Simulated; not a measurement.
Relaxing CuI in the wurtzite type

First guess:

```
CELL_PARAMETERS angstrom
4.27374 0.00000 0.00000
-2.13687 3.70117 0.00000
0.00000 0.00000 6.96619
ATOMIC_POSITIONS crystal
Cu 0.33333 0.66667 0.00000
Cu 0.66667 0.33333 0.50000
I 0.33333 0.66667 0.37600
I 0.66667 0.33333 0.87600
```

Method: DFT, PBE, PAW with the program's default frozen-core files, scalar-relativistic.

Cell and atoms relax within the symmetry of the start on a 10×10×6 k mesh with 0.08 eV Fermi–Dirac smearing.

The start is built from a prototype, known or not as a phase of this compound; the cutoff is 420 eV.

No spin–orbit coupling, which matters for the heavy atoms here.

What is the pressure of the first guess?

0.81 GPa.

What does it relax to?

a = 4.288 Å, b = 4.288 Å, c = 7.056 Å, α = 90.00°, β = 90.00°, γ = 120.00° (conventional cell), 28.09 Å³ per atom:
```xyz
4
Lattice="4.2881 0.0000 0.0000 -2.1441 3.7136 0.0000 0.0000 0.0000 7.0565" Properties=species:S:1:pos:R:3 pbc="T T T"
Cu    0.0000    2.4758    0.0110
Cu    2.1441    1.2379    3.5392
I     0.0000    2.4758    2.6422
I     2.1441    1.2379    6.1705
```

How much energy does the relaxation release?

2 meV/atom.

The run behind this (4 atoms in its input) took 2 min of wall time on one thread (processor not recorded). The program was a development build.
